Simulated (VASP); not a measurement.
# MgSe in VASP 6.6.1, single-point calculation

INCAR

```
LWAVE = .FALSE.
NBANDS = 11
ISYM = -1
PREC = Low
LCHARG = .FALSE.
NELM = 120
SIGMA = 0.02
IBRION = -1
LREAL = .FALSE.
NSW = 0
ENCUT = 520
LASPH = .TRUE.
EDIFF = 1E-7
ISIF = 2
ISMEAR = -1
GGA = PE
```

KPOINTS

```
KPOINTS created by Atomic Simulation Environment
0
Gamma
4 4 4
0 0 0
```

POSCAR

```
Mg Se
 1.0000000000000000
    -0.0000000000000000    2.9735414862069010    2.9735414862069010
     2.9735414862069010    0.0000000000000000    2.9735414862069010
     2.9735414862069010    2.9735414862069010    0.0000000000000000
 Mg  Se
   1   1
Cartesian
  0.0000000000000000  0.0000000000000000 -0.0000000000000000
  1.4867707431034505  1.4867707431034505  1.4867707431034505
```

The recommended PBE PAW datasets give the neutral cell 8 valence electrons.

Command

```
mpirun -np 1 vasp_std
```

OSZICAR

```
N       E                     dE             d eps       ncg     rms          rms(c)
DAV:   1     0.252590171097E+02    0.25259E+02   -0.32013E+03  1432   0.562E+02
DAV:   2    -0.596279490575E+01   -0.31222E+02   -0.30030E+02  1673   0.940E+01
DAV:   3    -0.784223810168E+01   -0.18794E+01   -0.18770E+01  1719   0.254E+01
DAV:   4    -0.785482617927E+01   -0.12588E-01   -0.12587E-01  1648   0.248E+00
DAV:   5    -0.785493426980E+01   -0.10809E-03   -0.10809E-03  1687   0.228E-01    0.300E+00
DAV:   6    -0.752450158331E+01    0.33043E+00   -0.67257E-01  1609   0.294E+00    0.182E+00
DAV:   7    -0.748859519938E+01    0.35906E-01   -0.26389E-01  1639   0.199E+00    0.102E+00
DAV:   8    -0.749447560433E+01   -0.58804E-02   -0.14834E-02  1609   0.646E-01    0.376E-01
DAV:   9    -0.749422557576E+01    0.25003E-03   -0.53205E-04  1678   0.112E-01    0.197E-01
DAV:  10    -0.749434323762E+01   -0.11766E-03   -0.53005E-04  1570   0.979E-02    0.302E-02
DAV:  11    -0.749435342406E+01   -0.10186E-04   -0.58389E-05  1717   0.303E-02    0.291E-02
DAV:  12    -0.749435514918E+01   -0.17251E-05   -0.86786E-06  1675   0.125E-02    0.273E-03
DAV:  13    -0.749435519453E+01   -0.45346E-07   -0.14279E-07  1722   0.201E-03
   1 F= -.74943552E+01 E0= -.74943552E+01  d E =-.660334E-11
```

From OUTCAR

```
k-points           NKPTS =     64   k-points in BZ     NKDIM =     64   number of bands    NBANDS=     11

   NELECT =       8.0000    total number of electrons

   dimension x,y,z NGX =    24 NGY =   24 NGZ =   24
   dimension x,y,z NGXF=    24 NGYF=   24 NGZF=   24

  energy-cutoff  :      520.00
  volume of cell :       52.58
      direct lattice vectors                 reciprocal lattice vectors
     0.000000000  2.973541486  2.973541486    -0.168149663  0.168149663  0.168149663
     2.973541486  0.000000000  2.973541486     0.168149663 -0.168149663  0.168149663
     2.973541486  2.973541486  0.000000000     0.168149663  0.168149663 -0.168149663

 k-points in reciprocal lattice and weights: KPOINTS created by Atomic Simulation Env
   0.00000000  0.00000000  0.00000000       0.016
   0.25000000  0.00000000  0.00000000       0.016
   0.50000000  0.00000000  0.00000000       0.016
  -0.25000000  0.00000000  0.00000000       0.016
   0.00000000  0.25000000  0.00000000       0.016
   0.25000000  0.25000000  0.00000000       0.016
   0.50000000  0.25000000  0.00000000       0.016
  -0.25000000  0.25000000  0.00000000       0.016
   ...

 E-fermi :   1.1360

 k-point     1 :       0.0000    0.0000    0.0000
  band No.  band energies     occupation
      1     -10.9147      2.00000
      2       0.6834      2.00000
      3       0.6835      2.00000
      4       0.6835      2.00000
      5       3.3176      0.00000
      6       7.7870      0.00000
      7       7.7872      0.00000
      8       7.7872      0.00000
      9      10.9612      0.00000
     10      10.9612      0.00000
     11      12.3398      0.00000

 k-point     2 :       0.2500    0.0000    0.0000
  band No.  band energies     occupation
      1     -10.6547      2.00000
      2      -1.2892      2.00000
      3       0.4877      2.00000
      4       0.4878      2.00000
      5       4.8527      0.00000
      6       7.8409      0.00000
      7       8.0470      0.00000
      8       8.0471      0.00000
      9      10.4050      0.00000
     10      10.4050      0.00000
     11      11.5549      0.00000

 k-point     3 :       0.5000    0.0000    0.0000
  band No.  band energies     occupation
      1     -10.3568      2.00000
      2      -2.5236      2.00000
      3       0.3171      2.00000
      4       0.3171      2.00000
      5       4.8985      0.00000
      6       7.6063      0.00000
      7       7.6064      0.00000
      8       8.8620      0.00000
      9      12.2498      0.00000
     10      13.4587      0.00000
     11      13.4588      0.00000

 k-point     4 :      -0.2500    0.0000    0.0000
  band No.  band energies     occupation
      1     -10.6547      2.00000
      2      -1.2892      2.00000
      3       0.4877      2.00000
      4       0.4878      2.00000
      5       4.8527      0.00000
      6       7.8409      0.00000
      7       8.0470      0.00000
      8       8.0471      0.00000
      9      10.4050      0.00000
     10      10.4050      0.00000
     11      11.5549      0.00000

 k-point     5 :       0.0000    0.2500    0.0000
  band No.  band energies     occupation
      1     -10.6547      2.00000
      2      -1.2892      2.00000
      3       0.4877      2.00000
      4       0.4878      2.00000
      5       4.8527      0.00000
      6       7.8409      0.00000
      7       8.0470      0.00000
      8       8.0471      0.00000
      9      10.4050      0.00000
     10      10.4050      0.00000
     11      11.5549      0.00000

 ...

  Total        0.3938104      0.3938126      0.3938085      0.0000243      0.0000187      0.0000204
  in kB       11.9990188     11.9990859     11.9989610      0.0007407      0.0005709      0.0006223
  external PRESSURE =      11.9990219 kB  Pullay stress =       0.0000000 kB

 POSITION                                       TOTAL-FORCE (eV/Angst)
 -----------------------------------------------------------------------------------
      0.00000      0.00000      0.00000         0.000155      0.000155      0.000157
      1.48677      1.48677      1.48677        -0.000155     -0.000155     -0.000157
 -----------------------------------------------------------------------------------
    total drift:                               -0.000134     -0.000133     -0.000132

  FREE ENERGIE OF THE ION-ELECTRON SYSTEM (eV)
  ---------------------------------------------------
  free  energy   TOTEN  =        -7.4943551945 eV

  energy  without entropy=       -7.4943551945  energy(sigma->0) =       -7.49435519
```

It converged. Results: gap between bands v and c on the k mesh 2.63 eV; least direct gap on the k mesh 2.63 eV; pressure 1.2 GPa. Band v is the last that the valence electrons fill when counted band by band, and c is the next.

These settings aren't sound, so the numbers aren't properties of the crystal.

On sound settings PBE gives a gap of 2.64 eV on its mesh and a pressure of 1.1 GPa for the intended cell.

The run took about 9.8 s on one core of a shared host (Intel Xeon Platinum 8488C) and held 0.14 GiB at most.
